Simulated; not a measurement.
## Notes on S

```xyz
3
Lattice="3.9544 -0.0211 -0.0087 -1.9955 3.4896 -0.0634 -0.0099 -0.0888 4.5808" Properties=species:S:1:pos:R:3 pbc="T T T"
S     0.7669    0.0704    1.3578
S    -0.2231    0.6167    3.2044
S     1.5044    2.6944    0.0383
```

Single point with a composed functional ({exchange: {pbe: {weight: 1.0, kappa: 0.862, mu: 0.2312}}, correlation: lyp}), no spin polarisation. Cutoff 420 eV, PAW datasets, 5×5×4 Γ-centred k mesh, fermi-dirac filling (width 0.1 eV).

Which atom feels the largest force, and which way?

The largest is on S1: 3.60 eV/Å, components (1.98, 0.20, 3.00). It makes 155° with the line to a nearest neighbour, S3 at 1.94 Å, pointing away from it.

What happens at the Fermi level?

It is a semimetal on this mesh, with about 0.055 states/eV a cell as the mean within 0.25 eV of the Fermi level, mostly S p (87 %).

What does the stress say?

The pressure is 13.0 GPa (compression positive), so with the atoms held at these fractions the cell would first expand; the forces are large, so a full relaxation may end otherwise. The principal stresses 6.6, 10.1, 22.2 GPa differ, so its shape would change too.

Origin: a cell with some sites substituted, so it need not be a known compound. Caveats: the k mesh is coarse if the cell is a metal; atoms or cell far from equilibrium; forces of this functional can be a tenth off on these datasets.

The run behind this (3 atoms in its input) took 38 s of wall time on one thread (processor not recorded). The program was a development build.
